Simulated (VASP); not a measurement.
# TiO: single point with LDA

Crystal: TiO.

```
Ti O
1.0
    -1.50472    2.60625    2.93706
     3.00943    0.00000    2.93706
     1.50472    2.60625    0.00000
Ti O
2 2
Direct
  0.00000 0.00000 0.00000
  0.50000 0.50000 0.50000
  0.08333 0.41667 0.25000
  0.58333 0.91667 0.75000
```

The cell comes from a database or a generator and needn't be the stable form of this composition.

```
Program                : VASP 6.6.1
Task                   : single point
Functional             : LDA
Potentials or basis    : VASP PAW LDA potentials, release 64 (Ti_sv, O)
Cutoff                 : 520 eV
k mesh                 : 7 × 7 × 7
Occupations            : gaussian, width 0.05 eV
Spin                   : collinear spin, ferrimagnetic start
Starting moments       : [1.0, -0.5, 0.0, 0.0] μB
Supercell matrix       : [0, 1, 1, 1, 0, 1, 1, 1, 0]
Further INCAR settings : ALGO = Fast; EDIFF = 1e-06; NBANDS = 30
```

```
Pressure                                              : -38.1 GPa
Band gap on the k mesh                                : none (metal or under the smearing width)
Net moment                                            : 0.00 μB per cell
Valence electrons inside the program's atomic spheres : Ti 10.16; O 4.92
```

Stress tensor (GPa, compression positive):
```
-38.82  -0.13   0.00
 -0.13 -38.97   0.00
  0.00   0.00 -36.58
```

Levels at points of the mesh, in eV from the Fermi level:
Spin up:
```tsv
k point	band 15	band 16	band 17	band 18	band 19	band 20	band 21	band 22
(0.00, 0.00, 0.00)	-5.07	-4.76	-2.41	-0.63	0.44	1.10	1.30	1.30
```
Spin down:
```
           k point  band 14  band 15  band 16  band 17  band 18  band 19  band 20  band 21  band 22  band 23
(0.00, 0.00, 0.00)    -5.07    -5.07    -4.76    -2.41    -0.63     0.43     1.10     1.30     1.30     1.55
```

It took 3.8 min on 1 thread of Intel(R) Xeon(R) Platinum 8375C CPU @ 2.90GHz (Ice Lake), on a shared host, peak memory 0.24 GiB.

Caveat: the pressure on the cell as given is tens of GPa; semilocal functionals often make such compounds metallic where correlation or magnetic order opens a gap, which also shifts bond lengths.
